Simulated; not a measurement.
**TiSSe: the cell at several levels of theory**

Cell and atoms of a free-standing Janus 2H monolayer of TiSSe are relaxed in turn with PBE, r2SCAN, PBEsol, LDA and HSE06. This is a trial cell built on a prototype, not taken from a measured structure, and it needn't be the compound's ground state.

Program: an electronic-structure code. PAW datasets, plane waves, zero pressure. Spin-unpolarised throughout. Whether this structure exists isn't addressed.

### Step 1. The structure to begin with

The sheet's in-plane cell has a = 3.578 Å, b = 3.578 Å (γ = 120.0°), and its outermost atoms lie 3.49 Å apart along the normal. Around Ti lie 3 S at 2.70 Å and 3 Se at 2.70 Å; around S lie 3 Ti at 2.70 Å; around Se lie 3 Ti at 2.70 Å.

Structure file:

```cif
data_structure
_symmetry_space_group_name_H-M 'P 1'
_symmetry_Int_Tables_number 1
_cell_length_a 3.5776
_cell_length_b 3.5776
_cell_length_c 18.0000
_cell_angle_alpha 90.000
_cell_angle_beta 90.000
_cell_angle_gamma 120.000
_cell_volume 199.53
loop_
_atom_site_label
_atom_site_type_symbol
_atom_site_fract_x
_atom_site_fract_y
_atom_site_fract_z
_atom_site_occupancy
Ti1 Ti 0.33333 0.66667 0.50000 1
S1 S 0.66667 0.33333 0.59703 1
Se1 Se 0.66667 0.33333 0.40297 1
```
The sheet repeats along a and b alone.

### Step 2. PBE: cell and atoms

Contents of input.yaml:

```yaml
crystal:
  lattice:
    - [3.577643975, 0.0, 0.0]
    - [-1.7888219875, 3.098330568, 0.0]
    - [0.0, 0.0, 18.0]
  atoms:
    - { symbol: Ti, position: [0.3333333333, 0.6666666667, 0.5] }
    - { symbol: S, position: [0.6666666667, 0.3333333333, 0.5970314639] }
    - { symbol: Se, position: [0.6666666667, 0.3333333333, 0.4029685361] }
  periodic: [true, true, false]
kpoints:
  mp_grid: { grid: [12, 12, 1] }
hamiltonian:
  xc: pbe
scf:
  occupations: { method: fermi_dirac, width: 0.02 }
relax:
  f_tol: 0.005
  cell: {}
```

On the command line:

```console
> dft run input.yaml --threads 4 --pin off --max-ram 5529MiB --backend cpu --events-out ev --progress --plain --runs-dir out
```

Standard output:

```text
Warning: crystal.periodic: the lattice vector that does not repeat stood 0.000° off the slab's normal, 18.000 Å along it as the deck builds it. The run solves the slab on a vector along the normal, 30.786 Å long, with every atom where it was (on the deck's vector they left 14.51 Å outside them, and the widest stretch free of ions among them is 1.75 Å). A fractional position that the run reports is one of the run's cell, which starts as this one, and not of the deck's: it goes into a deck with that cell's vectors. The slab on that cell runs as it stands in a deck that lists each atom with its symbol and moment, types crystal.periodic and leaves out crystal.checkpoint, crystal.saddle_side, crystal.structure_sha256, crystal.space_group, crystal.setting, crystal.reduce_to_primitive, crystal.supercell, crystal.defects and each atom's wyckoff. Where those keys changed the vectors of the plane, lay the indices of each lattice_plane and lattice_line anew on these rows. Along the normal they count this vector already. An outside_sphere can name other atoms there (type this run's as sites). In the order of the run's atom list the slab is: crystal.lattice: [[3.577643975, 0.0, 0.0], [-1.7888219875, 3.098330568, 0.0], [0.0, -0.0, 30.786265400799998]]; position: [0.3333333333, 0.6666666667, 0.2923381541356468]; position: [0.6666666667, 0.3333333333, 0.34907015223485804]; position: [0.6666666667, 0.3333333333, 0.23560615603643548];
Warning: RAYON_NUM_THREADS=4 ignored (pool sized by the plan → 4); use --threads N
crystal.periodic: the lattice vector that does not repeat stood 0.000° off the slab's normal, 18.000 Å along it as the deck builds it. The run solves the slab on a vector along the normal, 30.786 Å long, with every atom where it was (on the deck's vector they left 14.51 Å outside them, and the widest stretch free of ions among them is 1.75 Å). A fractional position that the run reports is one of the run's cell, which starts as this one, and not of the deck's: it goes into a deck with that cell's vectors. The slab on that cell runs as it stands in a deck that lists each atom with its symbol and moment, types crystal.periodic and leaves out crystal.checkpoint, crystal.saddle_side, crystal.structure_sha256, crystal.space_group, crystal.setting, crystal.reduce_to_primitive, crystal.supercell, crystal.defects and each atom's wyckoff. Where those keys changed the vectors of the plane, lay the indices of each lattice_plane and lattice_line anew on these rows. Along the normal they count this vector already. An outside_sphere can name other atoms there (type this run's as sites). In the order of the run's atom list the slab is: crystal.lattice: [[3.577643975, 0.0, 0.0], [-1.7888219875, 3.098330568, 0.0], [0.0, -0.0, 30.786265400799998]]; position: [0.3333333333, 0.6666666667, 0.2923381541356468]; position: [0.6666666667, 0.3333333333, 0.34907015223485804]; position: [0.6666666667, 0.3333333333, 0.23560615603643548];
Engine: dft, aarch64-unknown-linux-gnu
Pseudopotentials: kind: paw
Pseudopotential: Ti, paw, valence charge 12, recommended cutoff 420 eV (normal), Ti.paw
Pseudopotential: S, paw, valence charge 6, recommended cutoff 420 eV (normal), S.paw
Pseudopotential: Se, paw, valence charge 16, recommended cutoff 420 eV (normal), Se.paw
Functional definition: PBE
  parameter kappa = 0.804
  parameter beta = 0.06672455060314922
  exchange = pbe_x(kappa = kappa, mu = beta*pi^2/3)
  correlation = pbe_c(beta = beta)
Crystal: 3 atoms, lattice volume = 341.257 Å³
Basis set: ecut = 420 eV, 6541 PW (Γ), exchange–correlation on 48×48×432 points (8 copies of the dense FFT grid, shifted against one another)
Bands: 21, of which v1, the nominal top of the filled ones, is band 17 counted from 1 (16 counted from 0)
Symmetry: 6 space group operations
Space group: P3m1 (ITA 156), of the structure as read, at distance tolerance 7.0e-5 Å
k-points: 19 of 144 (time reversal used)
Non-local potential: Ti, projectors of the file, l = 0: 3, l = 1: 2, l = 2: 3, l = 3: 1
Non-local potential: S, projectors of the file, l = 0: 2, l = 1: 2, l = 2: 2
Non-local potential: Se, projectors of the file, l = 0: 2, l = 1: 2, l = 2: 3, l = 3: 1
PAW form: soft (Blöchl's): semilocal exchange-correlation on the pseudo side does not see the compensation charge
PAW one-centre angular grid: Ti, 590 points (default); XC on 64 Gauss nodes
PAW one-centre angular grid: S, 110 points (default); XC on 64 Gauss nodes
PAW one-centre angular grid: Se, 590 points (default); XC on 64 Gauss nodes
Initial density: superposition of atomic densities (neutral atoms: chi_scale 0, normalization atom), corrected by the library's trained network
Initial wavefunctions: pseudopotential atomic-orbital guess
Functional: x = pbe(κ = 0.804, μ = 0.2195149727645171), c = pbe(β = 0.06672455060314922)
SCF iter   1: F=—  HF=-8873.287091 eV  |F-HF|=—  |Δ(HF+E_count)|=         —  Δρ=2.90e-3  dr2=6.20e-2  ethr=1.77e-3  ⟨swp⟩=12.2  Hψ=2674  notcnv=0
preconditioner: auto → Resta (q_TF=auto, 1.858 Å⁻¹)  ε∞=2.9  [insulator: Δε(μ)=0.559 eV  Ē_g=5.905 eV  σ=0.020 eV  W_gap=1.00  n_scr=18 (ndim 8)  ℏωp=8.0 eV  f_vac=0.766  D(μ)=0.00/eV (n_scr^D=0)  ε∞_Penn≈2.9  vacuum switching on, ρ_ref=2.5e-3 e/Å³]
SCF iter   2: F=—  HF=-8873.300508 eV  |F-HF|=—  |Δ(HF+E_count)|=   1.34e-2  Δρ=2.99e-3  dr2=2.20e-1  ethr=1.82e-4  ⟨swp⟩=3.1  Hψ=856  notcnv=0  recentre
SCF iter   3: F=—  HF=-8873.285553 eV  |F-HF|=—  |Δ(HF+E_count)|=   1.50e-2  Δρ=2.00e-3  dr2=2.08e-2  ethr=1.82e-4  ⟨swp⟩=2.4  Hψ=583  notcnv=0
SCF iter   4: F=—  HF=-8873.286743 eV  |F-HF|=—  |Δ(HF+E_count)|=   1.19e-3  Δρ=9.35e-4  dr2=3.51e-3  ethr=6.13e-5  ⟨swp⟩=2.8  Hψ=639  notcnv=0
SCF iter   5: F=—  HF=-8873.287576 eV  |F-HF|=—  |Δ(HF+E_count)|=   8.34e-4  Δρ=3.84e-4  dr2=9.43e-4  ethr=1.03e-5  ⟨swp⟩=2.6  Hψ=645  notcnv=0
SCF iter   6: F=—  HF=-8873.287530 eV  |F-HF|=—  |Δ(HF+E_count)|=   4.61e-5  Δρ=1.50e-4  dr2=6.32e-5  ethr=2.77e-6  ⟨swp⟩=2.4  Hψ=488  notcnv=0
SCF iter   7: F=—  HF=-8873.287556 eV  |F-HF|=—  |Δ(HF+E_count)|=   2.60e-5  Δρ=5.61e-5  dr2=3.14e-5  ethr=1.86e-7  ⟨swp⟩=2.9  Hψ=756  notcnv=0
SCF iter   8: F=—  HF=-8873.287556 eV  |F-HF|=—  |Δ(HF+E_count)|=   6.54e-7  Δρ=2.35e-5  dr2=3.97e-6  ethr=9.23e-8  ⟨swp⟩=2.1  Hψ=558  notcnv=0
SCF iter   9: F=—  HF=-8873.287556 eV  |F-HF|=—  |Δ(HF+E_count)|=   3.86e-8  Δρ=4.42e-6  dr2=1.52e-7  ethr=1.17e-8  ⟨swp⟩=2.3  Hψ=595  notcnv=0
SCF iter  10: F=-8873.287556 eV  HF=-8873.287556 eV  |F-HF|=2.63e-8  |Δ(HF+E_count)|=   4.68e-8  Δρ=2.48e-6  dr2=4.35e-8  ethr=2.94e-10  ⟨swp⟩=6.0  Hψ=1581  notcnv=0
SCF 1 converged in 10 iterations: F = -8873.287556 eV  dr2 = 4.35e-8
relax step   1: F+E_penalty+E_count = -8873.28755564 eV  Δ(F+E_penalty+E_count) = +0.000e0 eV  max|allowed force component| = 2.857e0 eV/Å  Δτ_max = 0.0000 Å  P = -5.957 N/m  Ω = 341.257 Å³  fix = [c, alpha, beta]  reactions: c +0.000 N/m  (10 SCF iters, dr2 threshold 1.00e-7 eV, accepted)
Crystal: 3 atoms, lattice volume = 337.411 Å³
Basis set: ecut = 420 eV, 6529 PW (Γ), exchange–correlation on 48×48×432 points (8 copies of the dense FFT grid, shifted against one another)
Initial density: handed on by an earlier stage of this run
Initial wavefunctions: those handed on with the density
iter 1 solved again at ethr=1.14e-3 eV; its pass at ethr=3.10e-3 eV (dr2=3.87e-1 eV) is discarded
SCF iter   1: F=—  HF=-8873.968926 eV  |F-HF|=—  |Δ(HF+E_count)|=         —  Δρ=6.84e-3  dr2=4.26e-1  ethr=1.14e-3  ⟨swp⟩=2.0  Hψ=3138  notcnv=0
preconditioner: auto → Resta (q_TF=auto, 1.861 Å⁻¹)  ε∞=2.7  [insulator: Δε(μ)=0.635 eV  Ē_g=6.264 eV  σ=0.020 eV  W_gap=1.00  n_scr=18 (ndim 8)  ℏωp=8.1 eV  f_vac=0.776  D(μ)=0.00/eV (n_scr^D=0)  ε∞_Penn≈2.7  vacuum switching on, ρ_ref=2.8e-3 e/Å³]
SCF iter   2: F=—  HF=-8874.040057 eV  |F-HF|=—  |Δ(HF+E_count)|=   7.11e-2  Δρ=1.14e-2  dr2=9.82e-1  ethr=1.14e-3  ⟨swp⟩=3.9  Hψ=743  notcnv=0  defer=4  recentre
SCF iter   3: F=—  HF=-8873.930263 eV  |F-HF|=—  |Δ(HF+E_count)|=   1.10e-1  Δρ=2.99e-3  dr2=4.27e-2  ethr=1.14e-3  ⟨swp⟩=3.2  Hψ=820  notcnv=0
SCF iter   4: F=—  HF=-8873.928806 eV  |F-HF|=—  |Δ(HF+E_count)|=   1.46e-3  Δρ=1.56e-3  dr2=6.06e-2  ethr=1.26e-4  ⟨swp⟩=3.9  Hψ=803  notcnv=0  defer=2
SCF iter   5: F=—  HF=-8873.924403 eV  |F-HF|=—  |Δ(HF+E_count)|=   4.40e-3  Δρ=6.31e-4  dr2=1.39e-3  ethr=1.26e-4  ⟨swp⟩=3.5  Hψ=654  notcnv=0  defer=2
SCF iter   6: F=—  HF=-8873.924399 eV  |F-HF|=—  |Δ(HF+E_count)|=   3.76e-6  Δρ=6.60e-4  dr2=2.23e-3  ethr=4.07e-6  ⟨swp⟩=3.4  Hψ=894  notcnv=0
SCF iter   7: F=—  HF=-8873.924093 eV  |F-HF|=—  |Δ(HF+E_count)|=   3.06e-4  Δρ=1.73e-4  dr2=1.51e-4  ethr=4.07e-6  ⟨swp⟩=2.4  Hψ=582  notcnv=0
SCF iter   8: F=—  HF=-8873.924192 eV  |F-HF|=—  |Δ(HF+E_count)|=   9.81e-5  Δρ=2.96e-5  dr2=6.76e-6  ethr=4.43e-7  ⟨swp⟩=2.7  Hψ=631  notcnv=0
SCF iter   9: F=-8873.924191 eV  HF=-8873.924191 eV  |F-HF|=1.04e-7  |Δ(HF+E_count)|=   2.16e-7  Δρ=7.68e-6  dr2=2.65e-7  ethr=8.82e-10  ⟨swp⟩=6.3  Hψ=2148  notcnv=0
SCF 2 converged in 9 iterations: F = -8873.924191 eV  dr2 = 2.65e-7
relax step   2: F+E_penalty+E_count = -8873.92419119 eV  Δ(F+E_penalty+E_count) = -6.366e-1 eV  max|allowed force component| = 9.423e-1 eV/Å  Δτ_max = 0.1997 Å  P = -4.470 N/m  Ω = 337.411 Å³  energy of the carried Pulay correction = +3.468e-5 eV  fix = [c, alpha, beta]  reactions: c -0.000 N/m  (9 SCF iters, dr2 threshold 3.00e-7 eV, accepted)
Crystal: 3 atoms, lattice volume = 335.168 Å³
Basis set: ecut = 420 eV, 6505 PW (Γ), exchange–correlation on 48×48×432 points (8 copies of the dense FFT grid, shifted against one another)
iter 1 solved again at ethr=4.00e-5 eV; its pass at ethr=3.10e-3 eV (dr2=1.36e-2 eV) is discarded
SCF iter   1: F=—  HF=-8873.965380 eV  |F-HF|=—  |Δ(HF+E_count)|=         —  Δρ=1.26e-3  dr2=1.33e-2  ethr=4.00e-5  ⟨swp⟩=3.3  Hψ=2898  notcnv=0
preconditioner: auto → Resta (q_TF=auto, 1.863 Å⁻¹)  ε∞=2.6  [insulator: Δε(μ)=0.742 eV  Ē_g=6.436 eV  σ=0.020 eV  W_gap=1.00  n_scr=18 (ndim 8)  ℏωp=8.1 eV  f_vac=0.774  D(μ)=0.00/eV (n_scr^D=0)  ε∞_Penn≈2.6  vacuum switching on, ρ_ref=3.0e-3 e/Å³]
SCF iter   2: F=—  HF=-8873.967268 eV  |F-HF|=—  |Δ(HF+E_count)|=   1.89e-3  Δρ=1.88e-3  dr2=3.06e-2  ethr=3.92e-5  ⟨swp⟩=3.7  Hψ=730  notcnv=0  defer=2  recentre
SCF iter   3: F=—  HF=-8873.964287 eV  |F-HF|=—  |Δ(HF+E_count)|=   2.98e-3  Δρ=6.49e-4  dr2=1.71e-3  ethr=3.92e-5  ⟨swp⟩=3.2  Hψ=654  notcnv=0  defer=1
SCF iter   4: F=—  HF=-8873.964256 eV  |F-HF|=—  |Δ(HF+E_count)|=   3.08e-5  Δρ=2.82e-4  dr2=9.79e-4  ethr=5.04e-6  ⟨swp⟩=3.1  Hψ=686  notcnv=0  defer=1
SCF iter   5: F=—  HF=-8873.964193 eV  |F-HF|=—  |Δ(HF+E_count)|=   6.28e-5  Δρ=1.08e-4  dr2=2.35e-5  ethr=2.88e-6  ⟨swp⟩=2.4  Hψ=513  notcnv=0
SCF iter   6: F=—  HF=-8873.964289 eV  |F-HF|=—  |Δ(HF+E_count)|=   9.56e-5  Δρ=5.99e-5  dr2=1.32e-5  ethr=6.91e-8  ⟨swp⟩=3.3  Hψ=858  notcnv=0
SCF iter   7: F=—  HF=-8873.964287 eV  |F-HF|=—  |Δ(HF+E_count)|=   1.80e-6  Δρ=1.65e-5  dr2=7.00e-7  ethr=3.89e-8  ⟨swp⟩=3.1  Hψ=702  notcnv=0
SCF iter   8: F=-8873.964287 eV  HF=-8873.964287 eV  |F-HF|=5.32e-8  |Δ(HF+E_count)|=   7.16e-8  Δρ=4.07e-6  dr2=8.06e-8  ethr=8.82e-10  ⟨swp⟩=6.6  Hψ=1665  notcnv=0
SCF 3 converged in 8 iterations: F = -8873.964287 eV  dr2 = 8.06e-8
relax step   3: F+E_penalty+E_count = -8873.96428665 eV  Δ(F+E_penalty+E_count) = -4.010e-2 eV  max|allowed force component| = 7.097e-1 eV/Å  Δτ_max = 0.0189 Å  P = -4.101 N/m  Ω = 335.168 Å³  energy of the carried Pulay correction = +5.509e-5 eV  fix = [c, alpha, beta]  reactions: c -0.000 N/m  (8 SCF iters, dr2 threshold 3.00e-7 eV, accepted)
[... 14 lines left out ...]
relax step   4: F+E_penalty+E_count = -8874.07195653 eV  Δ(F+E_penalty+E_count) = -1.077e-1 eV  max|allowed force component| = 3.686e-1 eV/Å  Δτ_max = 0.0413 Å  P = -0.480 N/m  Ω = 315.798 Å³  energy of the carried Pulay correction = +2.371e-4 eV  fix = [c, alpha, beta]  reactions: c -0.000 N/m  (9 SCF iters, dr2 threshold 3.00e-7 eV, accepted)
[... 12 lines left out ...]
relax step   5: F+E_penalty+E_count = -8874.07987690 eV  Δ(F+E_penalty+E_count) = -7.920e-3 eV  max|allowed force component| = 3.249e-2 eV/Å  Δτ_max = 0.0183 Å  P = -0.071 N/m  Ω = 312.436 Å³  energy of the carried Pulay correction = +2.698e-4 eV  fix = [c, alpha, beta]  reactions: c -0.000 N/m  (7 SCF iters, dr2 threshold 3.00e-7 eV, accepted)
[... 11 lines left out ...]
relax step   6: F+E_penalty+E_count = -8874.07999946 eV  Δ(F+E_penalty+E_count) = -1.226e-4 eV  max|allowed force component| = 7.821e-3 eV/Å  Δτ_max = 0.0037 Å  P = +0.010 N/m  Ω = 311.713 Å³  energy of the carried Pulay correction = +2.769e-4 eV  fix = [c, alpha, beta]  reactions: c +0.000 N/m  (7 SCF iters, dr2 threshold 6.60e-8 eV, accepted)
[... 10 lines left out ...]
relax step   7: F+E_penalty+E_count = -8874.08000339 eV  Δ(F+E_penalty+E_count) = -3.931e-6 eV  max|allowed force component| = 3.110e-4 eV/Å  Δτ_max = 0.0006 Å  P = +0.000 N/m  Ω = 311.813 Å³  energy of the carried Pulay correction = +2.759e-4 eV  fix = [c, alpha, beta]  reactions: c +0.000 N/m  (6 SCF iters, dr2 threshold 3.82e-9 eV, accepted)
Initial wavefunctions: pseudopotential atomic-orbital guess (no wavefunctions were taken with the density)
iter 1 solved again at ethr=4.80e-7 eV; its pass at ethr=3.10e-3 eV (dr2=1.63e-4 eV) is discarded
SCF iter   1: F=—  HF=-8874.079593 eV  |F-HF|=—  |Δ(HF+E_count)|=         —  Δρ=3.38e-5  dr2=4.72e-7  ethr=4.80e-7  ⟨swp⟩=5.4  Hψ=4399  notcnv=0
SCF iter   2: F=—  HF=-8874.079558 eV  |F-HF|=—  |Δ(HF+E_count)|=   3.58e-5  Δρ=1.72e-5  dr2=2.41e-7  ethr=1.39e-9  ⟨swp⟩=3.6  Hψ=934  notcnv=0
SCF iter   3: F=—  HF=-8874.079558 eV  |F-HF|=—  |Δ(HF+E_count)|=   2.70e-7  Δρ=8.25e-6  dr2=1.09e-6  ethr=7.09e-10  ⟨swp⟩=2.9  Hψ=604  notcnv=0  recentre
SCF iter   4: F=—  HF=-8874.079558 eV  |F-HF|=—  |Δ(HF+E_count)|=   7.12e-8  Δρ=3.78e-6  dr2=2.56e-8  ethr=7.09e-10  ⟨swp⟩=2.8  Hψ=583  notcnv=0
SCF iter   5: F=—  HF=-8874.079558 eV  |F-HF|=—  |Δ(HF+E_count)|=   1.22e-8  Δρ=1.86e-6  dr2=1.85e-8  ethr=7.52e-11  ⟨swp⟩=3.2  Hψ=714  notcnv=0
SCF iter   6: F=—  HF=-8874.079558 eV  |F-HF|=—  |Δ(HF+E_count)|=   1.42e-9  Δρ=5.62e-7  dr2=4.52e-10  ethr=5.43e-11  ⟨swp⟩=2.4  Hψ=479  notcnv=0
SCF iter   7: F=—  HF=-8874.079558 eV  |F-HF|=—  |Δ(HF+E_count)|=  6.15e-10  Δρ=1.78e-7  dr2=1.65e-10  ethr=1.33e-12  ⟨swp⟩=3.0  Hψ=831  notcnv=0
SCF iter   8: F=-8874.079558 eV  HF=-8874.079558 eV  |F-HF|=7.46e-11  |Δ(HF+E_count)|=  1.82e-11  Δρ=4.29e-8  dr2=7.25e-12  ethr=1.00e-12  ⟨swp⟩=7.9  Hψ=2486  notcnv=0
SCF 8 converged in 8 iterations: F = -8874.079558 eV  dr2 = 7.25e-12
relax step   8: F+E_penalty+E_count = -8874.07955783 eV  Δ(F+E_penalty+E_count) = +4.456e-4 eV  max|allowed force component| = 1.470e-4 eV/Å  Δτ_max = 0.0000 Å  P = +0.005 N/m  Ω = 311.813 Å³  fix = [c, alpha, beta]  reactions: c +0.000 N/m  stress off target by 5.33e-3 N/m on what of the cell is left free  SCF on the basis re-selected at this cell (its energy is not comparable with the rows above)  (8 SCF iters)
basis re-selected at this cell: Δ(F+E_penalty+E_count) = +4.456e-4 eV, ΔP = +0.005 N/m vs the last step (what re-selecting the basis moved, of the pressure what is left beyond the Pulay correction that the steps carried, after the strain that the cell walked since its last selection, with what the two solves' SCF thresholds leave and, on support functions, any second-order correction that the steps lacked; it is no measure of the basis error at this ecutwfc). This SCF's stress stands 5.33e-3 N/m from its target on what of the cell is left free (relax.cell.stress_2d_tol is 5.00e-2 N/m) and its largest allowed force component is 1.47e-4 eV/Å (relax.f_tol is 5.00e-3 eV/Å): within both
SCF converged after 8 iterations
Free energy (F): -8874.079558 eV
Harris-Foulkes:  -8874.079558 eV  (|F-HF|=7.46e-11)
Internal energy: -8874.079558 eV  (E = F + TS)
E sigma→0 (E₀):  -8874.079558 eV
Entropy (-TS):   -0.000000 eV (-0.000 meV/atom)
Fermi energy:    -5.992577 eV
--- Per-component energies (eV) ---
  E_band       = -1061.259641
  E_kinetic    = 497.190492
  E_local      = -67714.480832  (includes V_loc(G=0)·N_el)
  E_nonlocal   = -560.308424
  E_hartree    = 33490.005350
  E_xc         = -299.249301
  E_vxc        = -308.098066  (∫ρ·V_xc dr)
  E_paw        = -3558.394479  (= ΣΔE_a)
  E_vpaw       = 44.426753  (= ΣTr[D̂ρ^β])
  E_aug_tail   = -0.000482  (compensation charges beyond the density's cutoff)
  E_ewald      = 29271.158117
  E_smearing   = -0.000000  (= −TS)
  E_closure    = -0.000000  (closes the sum)
  Σ components = -8874.079558   (vs F -8874.079558, Δ=0.00e0)
--- Forces (eV/Å), atoms counted from 1 ---
  atom   1  Ti     0.00000000     0.00000000     0.00009279
  atom   2  S      0.00000000     0.00000000    -0.00014677
  atom   3  Se     0.00000000     0.00000000     0.00005468
  max |Σ_I F_I| component: 6.93e-7 eV/Å
--- 2D stress c σ (N/m, compression-positive) ---
        0.005329      -0.000000       0.000000
       -0.000000       0.005329       0.000000
        0.000000       0.000000       0.000000
  P = ½ c Tr σ = 0.0053 N/m
--- Relaxed structure (7 steps of the walk, 7 accepted, 1 SCFs on fresh bases) ---
  F+E_penalty+E_count = -8874.07955783 eV   max|allowed force component| = 1.470e-4 eV/Å   (the final SCF, on the basis selected at the relaxed cell)
  cell:  # Å, volume = 311.8131 Å³
    - [3.4198207760924113, 0.0, -1.279436046028068e-128]
    - [-1.7099103880462057, 2.961651668485843, -2.6520407048397438e-127]
    - [-1.1009775693699318e-127, -2.6987398549306202e-126, 30.786265400799998]
  atoms:
    - { symbol: Ti, position: [0.33333333333333326, 0.6666666666666665, 0.29546079765395783] }
    - { symbol: S, position: [0.6666666666666665, 0.33333333333333326, 0.3413910727720076] }
    - { symbol: Se, position: [0.6666666666666665, 0.33333333333333326, 0.24016259198097506] }
```

It took 30 s on 4 threads of Arm Neoverse V1, shared host; peak memory 0.55 GiB.

The steps:

| step | energy change (meV/atom) | largest force (eV/Å) | area (Å²/atom) |
| --- | --- | --- | --- |
| 1 | 0.0 | 2.8566 | 3.695 |
| 2 | -212.2 | 0.9423 | 3.653 |
| 3 | -225.6 | 0.7097 | 3.629 |
| 4 | -261.5 | 0.3686 | 3.419 |
| 5 | -264.1 | 0.0325 | 3.383 |
| 6 | -264.1 | 0.0078 | 3.375 |
| 7 | -264.1 | 0.0003 | 3.376 |
| 8 | -264.0 | 0.0001 | 3.376 |

The table lists every geometry solved, with passes on a fresh basis, whose energies don't compare exactly with the rows above.

|  | before | after | change |
| --- | --- | --- | --- |
| a (Å) | 3.578 | 3.420 | -4.41 % |
| area (Å²/atom) | 3.695 | 3.376 | -8.63 % |
| shortest distance (Å) | 2.705 | 2.429 | -10.22 % |
| thickness (Å) | 3.493 | 3.116 | -0.377 Å |

(Continued in part 2 of 2.)
